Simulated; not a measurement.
Method: DFT PBE, scalar-relativistic, plane waves, PAW. All cells share a 420 eV cutoff and Γ-centred k meshes spaced about 0.3 Å⁻¹ or finer (0.25 for metals, 2π included). No spin polarisation in the final relaxations.

These are static total energies at zero pressure. All come from trial cells, and lower structures may exist.

Question: These unrelaxed guesses for Be2CdO3 are each relaxed within their symmetry. Order them by the energy at which they end, lowest first.
A.

```cif
data_structure
_symmetry_space_group_name_H-M 'Cmcm'
_symmetry_Int_Tables_number 63
_cell_length_a 6.9500
_cell_length_b 8.7000
_cell_length_c 4.1300
_cell_angle_alpha 90.000
_cell_angle_beta 90.000
_cell_angle_gamma 90.000
_cell_volume 249.72
loop_
_atom_site_label
_atom_site_type_symbol
_atom_site_symmetry_multiplicity
_atom_site_Wyckoff_symbol
_atom_site_fract_x
_atom_site_fract_y
_atom_site_fract_z
_atom_site_occupancy
Be1 Be 8 e 0.83400 0.00000 0.50000 1
Cd1 Cd 4 c 0.50000 0.82500 0.75000 1
O1 O 8 g 0.71970 0.11710 0.75000 1
O2 O 4 c 0.50000 0.38800 0.75000 1
```

B.

```cif
data_structure
_symmetry_space_group_name_H-M 'P3m1'
_symmetry_Int_Tables_number 156
_cell_length_a 2.9500
_cell_length_b 2.9500
_cell_length_c 8.2800
_cell_angle_alpha 90.000
_cell_angle_beta 90.000
_cell_angle_gamma 120.000
_cell_volume 62.40
loop_
_atom_site_label
_atom_site_type_symbol
_atom_site_symmetry_multiplicity
_atom_site_Wyckoff_symbol
_atom_site_fract_x
_atom_site_fract_y
_atom_site_fract_z
_atom_site_occupancy
Be1 Be 1 c 0.66667 0.33333 0.65000 1
Be2 Be 1 b 0.33333 0.66667 0.35500 1
Cd1 Cd 1 a 0.00000 0.00000 0.00000 1
O1 O 1 c 0.66667 0.33333 0.85000 1
O2 O 1 b 0.33333 0.66667 0.56000 1
O3 O 1 a 0.00000 0.00000 0.26000 1
```

C.

```cif
data_structure
_symmetry_space_group_name_H-M 'Cmc2_1'
_symmetry_Int_Tables_number 36
_cell_length_a 9.5000
_cell_length_b 5.5000
_cell_length_c 4.7800
_cell_angle_alpha 90.000
_cell_angle_beta 90.000
_cell_angle_gamma 90.000
_cell_volume 249.75
loop_
_atom_site_label
_atom_site_type_symbol
_atom_site_symmetry_multiplicity
_atom_site_Wyckoff_symbol
_atom_site_fract_x
_atom_site_fract_y
_atom_site_fract_z
_atom_site_occupancy
Be1 Be 8 b 0.32600 0.15500 0.99500 1
Cd1 Cd 4 a 0.50000 0.67000 0.99250 1
O1 O 8 b 0.35540 0.80770 0.91130 1
O2 O 4 a 0.50000 0.38640 0.85460 1
```

Answer: C (ends in Cmc2_1, 0 meV/atom), B (ends in P3m1, 251 meV/atom), A (ends in Cmcm, 283 meV/atom).

With atoms moved at random, Cmc2_1 came back. Without a clear test, and held by symmetry: P3m1 and Cmcm. Some types were kept out of the candidates beforehand, so the set may lack a known form.

Run times: 6 of the runs behind this (PBE cell relaxation; inputs of 6 to 12 atoms) needed 11 s to 4.2 min of wall time each (median 57 s), on one thread of Intel Xeon Platinum 8259CL (Skylake/Cascade Lake). Launch command: `dft run input.yaml --threads 1 --pin off --max-ram 2560MiB --backend cpu --events-out ev --progress --plain --runs-dir out`. The hosts were shared, and the program was a development build.
